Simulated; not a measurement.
## Formation energy of ThS (rocksalt structure)

The computed numbers are results of r²SCAN, scalar-relativistic (no spin polarisation) in a plane-wave PAW code at 500 eV, 10×10×10 k-mesh, Gaussian smearing of 0.05 eV; PAW files: the program's generated set soft_2.

The start was a prototype's sites filled with these elements; the Crystallography Open Database holds the compound in this structure.

It takes space group Fm-3m (No. 225, cubic). Conventional cell: a = 5.722 Å, b = 5.722 Å, c = 5.722 Å, α = 90.00°, β = 90.00°, γ = 90.00°. Th (site symmetry m-3m) is surrounded by 6 S at 2.86 Å. S (site symmetry m-3m) is surrounded by 6 Th at 2.86 Å. (Shells end 15 % past the nearest neighbour.)

The elements were computed in their standard states with the same datasets, cutoff and functional (metals past bismuth relaxed, though not below 94.5 % of their measured volumes, the rest of the way estimated from pressure and bulk modulus). Absolute energies hang on the potentials; compare differences alone.

Energy of the relaxed cell (2 atoms, smearing extrapolated to zero): -14154.455 eV. Elements, in eV/atom: Th -13244.567, S -905.816.

Problem. What is the formation energy?

Solution. [-14154.455 − (1 × -13244.567 + 1 × -905.816)] / 2 = -2.04 eV/atom, or -196 kJ per mole of atoms.

The value is for 0 K, without zero-point energy. Uncorrected semilocal values for oxides, chalcogenides and halides often miss by tenths of an eV an atom. A negative value shows stability against the elements alone, not against other compounds or structures.

A formal count (Th⁴⁺, S²⁻) leaves 2 electrons a formula unit beyond the anions' closed shells. They go into the bands above the anion p states, which fits the metal found.

These numbers lack spin–orbit coupling.

Cost: 6 of the runs behind this (r2SCAN single point; inputs of 2 atoms) took 2.3 to 11 s of wall time each (median 2.5 s), on 2 threads (processor not recorded). Launch command: `dft run input.yaml --threads 2 --pin off --max-ram 2662MiB --backend cpu --events-out ev --progress --plain --runs-dir out`. The program was a development build.
